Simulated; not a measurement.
**Relaxing an invented Ta5Ti3 structure**

Method: DFT PBE, scalar-relativistic, plane waves, PAW. Cutoff 420 eV, Gaussian smearing, Γ-centred meshes. Cell and atoms relax first on a coarse mesh, the cell is then made exact in the group found at 0.06 to 0.08 Å, and last on a converged mesh; the steps can't lower the symmetry of their start. No spin polarisation.

Recipe of this trial structure of Ta5Ti3: species swapped into a database cell of Zn5Pd3 (P4/mmm, No. 123), with Ta on the Zn sites and Ti on the Pd sites. Lengths were set from tabulated atomic sizes, so they are only a guess.

```
Ti Ta
1.0
     3.12204    0.00000    0.00000
     0.00000    3.12204    0.00000
     0.00000    0.00000   12.36282
Ti Ta
3 5
Direct
  0.50000 0.50000 0.24994
  0.50000 0.50000 0.50000
  0.50000 0.50000 0.75006
  0.00000 0.00000 0.87323
  0.00000 0.00000 0.12677
  0.00000 0.00000 0.37484
  0.00000 0.00000 0.62516
  0.50000 0.50000 0.00000
```

Energies over the elements count from the elements' standard structures at the same level, with no fitted energy shifts.

**Question.** Describe the relaxed structure.

**Answer.** The symmetry stays P4/mmm (No. 123). The volume per atom grows by 18.0 %, from 15.1 to 17.8 Å³. The shortest distance goes from 2.68 Å (Ta–Ti) to 2.83 Å (Ta–Ti). Conventional cell: a = 3.299 Å, c = 13.060 Å. Ti on a site of symmetry 4mm is surrounded by 8 Ta at 2.84–2.86 Å, 5 Ti at 3.23–3.30 Å and 1 Ta at 3.30 Å; Ti on a site of symmetry 4/mmm is surrounded by 8 Ta at 2.83 Å and 6 Ti at 3.23–3.30 Å; around Ta on a site of symmetry 4mm lie 4 Ta at 2.85 Å, 4 Ti at 2.86 Å and 6 Ta at 3.28–3.30 Å; Ta on a second site of symmetry 4mm is surrounded by 8 Ti at 2.83–2.84 Å and 6 Ta at 3.22–3.30 Å; Ta on a site of symmetry 4/mmm has 8 Ta at 2.85 Å, 4 Ta at 3.30 Å and 2 Ti at 3.30 Å.

```
Ti Ta
1.0
     3.29940    0.00000    0.00000
     0.00000    3.29940    0.00000
     0.00000    0.00000   13.05958
Ti Ta
3 5
Direct
  0.50000 0.50000 0.25273
  0.50000 0.50000 0.50000
  0.50000 0.50000 0.74727
  0.00000 0.00000 0.87445
  0.00000 0.00000 0.12555
  0.00000 0.00000 0.37682
  0.00000 0.00000 0.62318
  0.50000 0.50000 0.00000
```

**Question.** Give its energy and gap.

**Answer.** The energy over the elements is +0.08 eV/atom and the gap on the 10×10×4 mesh of the 8-atom cell is 0 eV (a metal).

The separate elements lie lower, so it is unstable against them.

The last run used Gaussian smearing of 0.10 eV. Spin–orbit coupling, which can matter for Ta, is left out. A structure relaxed within its symmetry needn't be a true minimum. Another cell of the same search, in Amm2, lies 57 meV/atom lower, so this cell isn't the stable form at this level.

Wall-clock times with 8 atoms in the input, where recorded: PBE single point, 46 s; PBE cell relaxation (2 runs), 29 s to 2.5 min each. They ran on one thread of Intel Xeon Platinum 8259CL (Skylake/Cascade Lake). Launch command: `dft run input.yaml --threads 1 --pin off --max-ram 2560MiB --backend cpu --events-out ev --progress --plain --runs-dir out`. Each time covers all that its run computed. The hosts were shared with other jobs. The program was a development build.
